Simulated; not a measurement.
Method: DFT PBE, scalar-relativistic, plane waves, PAW. Cutoff 420 eV, Γ-centred meshes of about 0.25 Å⁻¹ or finer for metals and 0.3 Å⁻¹ for insulators (2π included), Gaussian smearing. No spin polarisation.

Relaxed forms of Si5Ge2:

Cell 1.

```
CELL_PARAMETERS angstrom
3.28914 1.89899 4.36010
-3.28914 1.89899 4.36010
0.00000 -3.79797 4.36010
ATOMIC_POSITIONS crystal
Si 0.11433 0.11433 0.11433
Si 0.88567 0.88567 0.88567
Si 0.71964 0.00000 0.28036
Si 0.28036 0.71964 0.00000
Si 0.00000 0.28036 0.71964
Ge 0.69972 0.69972 0.69972
Ge 0.30028 0.30028 0.30028
```

Cell 2.

```
CELL_PARAMETERS angstrom
3.70793 0.00000 0.00000
0.00000 3.70793 0.00000
0.00000 0.00000 8.95153
ATOMIC_POSITIONS crystal
Si 0.50000 0.00000 0.70649
Si 0.00000 0.50000 0.70649
Si 0.50000 0.00000 0.98058
Si 0.00000 0.50000 0.98058
Si 0.00000 0.00000 0.17382
Ge 0.50000 0.00000 0.41296
Ge 0.00000 0.50000 0.41296
```

Task: How do gap and energy differ between these forms?

Result: Gaps on the mesh: 0.72 eV for cell 1, none for cell 2. Lowest in energy is cell 1; cell 2 lies 191 meV/atom higher. The lowest form also has the widest gap. Counting Si atoms around Ge (those within 1.25 times the shortest such distance or 1.15 times the sum of covalent radii): cell 1 (R32, 23.3 Å³/atom) has Ge 4; cell 2 (P4mm, 17.6 Å³/atom) has Ge 3.

Gaps are read on each cell's k mesh and can be smaller between its points; Kohn–Sham gaps at this level usually fall short of measured ones, and a small gap can close altogether. Even the lowest cell shown lies +0.19 eV/atom against the elements' standard structures at this level. With atoms moved at random, cell 1 came back. Cell 2 had no clear such test and can be a saddle point. Some structure types and database cells were kept out of the candidates from the start, so a known form may be missing.

Wall-clock times, where recorded: PBE cell relaxation (2 runs, 7 atoms), 1.9 to 3.5 min each on one thread; PBE phonon run, 6.5 min on 3 threads. They ran on Intel Xeon at 2.5 GHz (Skylake/Cascade Lake). Launch command of the longest: `dft run input.yaml --threads 3 --pin off --max-ram 7680MiB --backend cpu --events-out ev --progress --plain --runs-dir out`. Each time covers all that its run computed. The hosts were shared with other jobs. The program was a development build.
